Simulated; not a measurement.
A free-standing 2H monolayer of NiS2 at its r2SCAN geometry, run in a plane-wave code at 2 levels of theory. The cell comes from a prototype generator: it can be a known phase or a hypothetical one. Spin polarisation is off.

The LDA input:
```yaml
crystal:
  lattice:
    - [3.5051441995, 0.0, 0.0]
    - [-1.7525720998, 3.0355439207, 0.0]
    - [0.0, 0.0, 29.7167319184]
  atoms:
    - { symbol: Ni, position: [0.3333333333, 0.6666666667, 0.3028596827] }
    - { symbol: S, position: [0.6666666667, 0.3333333333, 0.3384335358] }
    - { symbol: S, position: [0.6666666667, 0.3333333333, 0.2672858296] }
  periodic: [true, true, false]
kpoints:
  mp_grid: { grid: [12, 12, 1] }
  band_path:
    path: [[0.0, 0.0, 0.0], [0.5, 0.0, 0.0], [0.3333333333, 0.3333333333, 0.0]]
    npoints: 1
hamiltonian:
  xc: lda
scf:
  occupations: { method: fermi_dirac, width: 0.02 }
  n_extra_bands: 4
output:
  forces: true
  stress: true
  eigenvalues: true
  write_density: true
  write_potential: true
  elf: true
  volumetric_format: npy
```

Main results, then, where recorded, the levels near the gap in eV from the Fermi energy (columns number the bands from 0), one row a point of the path (Γ, M, K):
```
Crystal: 3 atoms, lattice volume = 316.187 Å³
Symmetry: 12 space group operations
Space group: P-6m2 (ITA 187)
```
```
Basis set: ecut = 420 eV, 6153 PW (Γ)
Bands: 19, of which v1, the nominal top of the filled ones, is band 15 counted from 1 (14 counted from 0)
k-points: 19 of 144 (time reversal used)
Free energy (F): -7512.632408 eV
Internal energy: -7512.630742 eV  (E = F + TS)
E sigma→0 (E₀):  -7512.631575 eV
Entropy (-TS):   -0.001666 eV (-0.555 meV/atom)
Fermi energy:    -3.970407 eV
--- Forces (eV/Å), atoms counted from 1 ---
  atom   1  Ni      0.00000      0.00000      0.00000
  atom   2  S       0.00000      0.00000    -0.48454
  atom   3  S       0.00000      0.00000      0.48454
--- 2D stress c σ (N/m, compression-positive) ---
       -2.668734       0.000000       0.000000
        0.000000      -2.668734       0.000000
        0.000000       0.000000       0.000000
  P = ½ c Tr σ = -2.6687 N/m
```
```tsv
band_11	band_12	band_13	band_14	band_15	band_16	band_17
-1.782	0.011	0.011	0.144	0.187	0.187	2.000
-2.488	-2.134	-1.911	-1.684	0.637	1.883	3.474
-2.633	-2.566	-2.390	-1.423	-0.015	2.049	5.214
```

LDA gives no gap: the lowest nominally empty band dips 0.16 eV below the top of the last filled one (its bottom at K, the top at Γ), so the cell is a metal or semimetal at this level.

Problem. In the first input these blocks are replaced (the band path and keys that only write files left aside):
```yaml
hamiltonian:
  xc: r2scan
```
What comes out?

Solution.
```
Basis set: ecut = 500 eV, 8029 PW (Γ)
Bands: 19, of which v1, the nominal top of the filled ones, is band 15 counted from 1 (14 counted from 0)
k-points: 19 of 144 (time reversal used)
Free energy (F): -7657.195156 eV
Internal energy: -7657.194370 eV  (E = F + TS)
E sigma→0 (E₀):  -7657.194763 eV
Entropy (-TS):   -0.000786 eV (-0.262 meV/atom)
Fermi energy:    -3.762808 eV
--- Forces (eV/Å), atoms counted from 1 ---
  atom   1  Ni      0.00000      0.00000      0.00000
  atom   2  S       0.00000      0.00000    -0.00037
  atom   3  S       0.00000      0.00000      0.00037
--- 2D stress c σ (N/m, compression-positive) ---
       -0.003187       0.000000       0.000000
        0.000000      -0.003187       0.000000
        0.000000       0.000000       0.000000
  P = ½ c Tr σ = -0.0032 N/m
```
```tsv
band_11	band_12	band_13	band_14	band_15	band_16	band_17
-2.165	-0.160	-0.160	0.115	0.115	0.257	2.474
-2.871	-2.293	-1.940	-1.873	0.617	2.064	3.815
-2.961	-2.816	-2.409	-1.612	0.013	2.230	5.634
```
r2SCAN gives no gap: the lowest nominally empty band dips 0.10 eV below the top of the last filled one (its bottom at K, the top at Γ), so the cell is a metal or semimetal at this level. The mean stress is close to zero (0.00 N/m).

Totals of different functionals can't be compared.

Where bands overlap, v1 and c1 are numbered by the electron count and aren't everywhere filled or empty.

For some runs the program warns that the potential is rough where the density is thin, which bears on empty states near the vacuum.

Cost: 5 timed runs behind this (inputs of 3 atoms) needed 6.5 to 28 s of wall time each (median 17 s), on 2 threads of AMD EPYC 7R13 (Zen 3), plus one NVIDIA H100 GPU for 2 of the runs. Of these: LDA single point, 6.5 s on 2 threads; r2SCAN relaxation, 17 s on one NVIDIA H100 GPU, with 2 threads; r2SCAN single point, 18 s on 2 threads. This isn't a like-for-like benchmark. The hosts were shared with other jobs. The program was a development build.
